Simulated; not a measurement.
Single sheet of HfO₂ (a trial structure of the 1H type):

```
CELL_PARAMETERS angstrom
3.10879 0.00000 0.00000
-1.55439 2.69229 0.00000
0.00000 0.00000 32.00000
ATOMIC_POSITIONS crystal
Hf 0.00000 0.00000 0.50000
O 0.33333 0.66667 0.53643
O 0.33333 0.66667 0.46357
```

The calculation used DFT PBE+D3(BJ), scalar-relativistic, plane waves, PAW. Plane waves to 420 eV, a k mesh through Γ of 12×12×1 on the computed 6-atom cell and Gaussian smearing (0.02 eV); no spin polarisation. No periodic images along c.

Two copies are stacked at this cell; shifts count in fractions of a and b, turns are about the origin, and heights relax. Binding counts from two free sheets, negative where bound; one atom of each layer keeps its place in the plane.

(1) What binding, spacing and gap does each stacking have?

Spin-orbit coupling is left out, which matters for the bands of heavy elements.

## Answers

(1)
```
                                                       stacking binding (meV/Å²) centre to centre (Å) between outer atoms (Å) gap (mesh and path)
                                  Upper layer shifted by (0, 0)             -14.5                  5.48                     3.15              1.88 eV
                          Upper layer shifted by (0.333, 0.667)             -22.4                  4.86                     2.54              1.76 eV
                          Upper layer shifted by (0.667, 0.333)             -22.4                  4.86                     2.54              1.76 eV
                                Upper layer shifted by (0.5, 0)             -20.5                  5.01                     2.68              1.82 eV
        Upper layer turned by 180 degrees and shifted by (0, 0)             -20.3                  4.99                     2.66              1.84 eV
Upper layer turned by 180 degrees and shifted by (0.333, 0.667)             -25.1                  4.69                     2.37              1.79 eV
Upper layer turned by 180 degrees and shifted by (0.667, 0.333)             -14.6                  5.47                     3.14              1.88 eV
      Upper layer turned by 180 degrees and shifted by (0.5, 0)            -355.6                  4.94                     2.87              4.51 eV
```

Wall time of the runs, where recorded: PBE+D3(BJ) cell relaxation (3 atoms), 31 s on one thread of Intel Xeon Platinum 8259CL (Skylake/Cascade Lake); PBE+D3(BJ) relaxation (8 runs, 6 atoms), 48 s to 9.4 min each on one thread of Intel Xeon 6975P-C (Granite Rapids). Launch command: `dft run input.yaml --threads 1 --pin off --max-ram 2560MiB --backend cpu --events-out ev --progress --plain --runs-dir out`. The times give a sense of scale, and aren't a controlled comparison. The hosts were shared, so the times are rough. The program was a development build.
